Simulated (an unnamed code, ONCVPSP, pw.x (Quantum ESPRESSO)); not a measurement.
Equation-of-state test of one ONCV potential (Ta (Z = 73))

tantalum (Ta), optimised norm-conserving Vanderbilt (ONCV), made with ONCVPSP 4.0.1.1 (patched build) (PBE, scalar-relativistic). Core [Kr] 4d10 4f14, reference 5s2 5p6 5d3 (charge +2). Waves: 5s: rc 1.60 bohr, ncon 4, nbas 8, qcut 7.1 1/bohr, 1 projector; 5p: rc 2.10 bohr, ncon 5, nbas 8, qcut 5.4 1/bohr, 1 projector; 5d: rc 1.95 bohr, ncon 4, nbas 8, qcut 4.9 1/bohr, 2 projectors, debl 2.2 Ha. Local part: polynomial inside 1.60 bohr (lpopt 2, dvloc0 2 Ha). Core correction: Teter function, fcfact 6, rcfact 1.2.

Atomic tests: cutoffs needed: 20 Ha and 47 Ha (the cutoffs (Ha) at which the residual kinetic energy of the hardest occupied pseudo-wave falls to 1 and 0.1 mHa per electron); ghost test: no bound ghost flagged; no localised positive-energy state flagged; largest excitation error: +669 meV (all-electron minus pseudo) for 5s1 5p6 5d3 6s2, out of 4 test configurations.

Crystal test: fcc Ta in pw.x 7.5, no spin, 13³ k-points, Fermi–Dirac smearing 0.01 Ry, cutoffs 110/440 Ry. The reference is all-electron LAPW (unnamed code) with the same functional, mesh and smearing; V0 and B0 come from Birch–Murnaghan fits to the pressures at five volumes. Errors are pseudo minus all-electron; Δ is the rms difference of the E(V) curves that follow from these fits, minima aligned, over ±6 % about the mean V0. Mesh and smearing are coarse, so the numbers serve the comparison and aren't converged zero-temperature values; the lattice is a test structure that the element need not adopt.

```json
{"V (Å³/atom)": "17.984", "P all-electron (GPa)": "9.60", "P pseudo (GPa)": "2.70"}
{"V (Å³/atom)": "18.458", "P all-electron (GPa)": "4.06", "P pseudo (GPa)": "-2.30"}
{"V (Å³/atom)": "18.931", "P all-electron (GPa)": "-0.85", "P pseudo (GPa)": "-6.72"}
{"V (Å³/atom)": "19.404", "P all-electron (GPa)": "-5.22", "P pseudo (GPa)": "-10.66"}
{"V (Å³/atom)": "19.878", "P all-electron (GPa)": "-9.10", "P pseudo (GPa)": "-14.14"}
```

All-electron: a0 = 4.224 Å (V0 = 18.84 Å³/atom), B0 = 188.4 GPa.

Pseudopotential: mean pressure error (GPa): -5.92; a0 (Å): 4.178; a0 error (%): -1.09; B0 error (%): +1.8; Δ (meV/atom): 25.5. This is a poor potential for the solid.

At the middle volume, how do free energy and pressure move when the wave cutoff is lowered (ecutrho kept at four times it)?

```
cutoff (Ry)  shift of F (meV/atom)  shift of P (GPa)
         50                  +14.9             +0.03
         66                   +9.8             -0.01
         88                   +4.7             +0.09
```

The run at the middle volume (84 k-points, 8 iterations) took about 33 s on one core of a shared host (Neoverse-V2, 96 threads, 742 GiB, load 77).
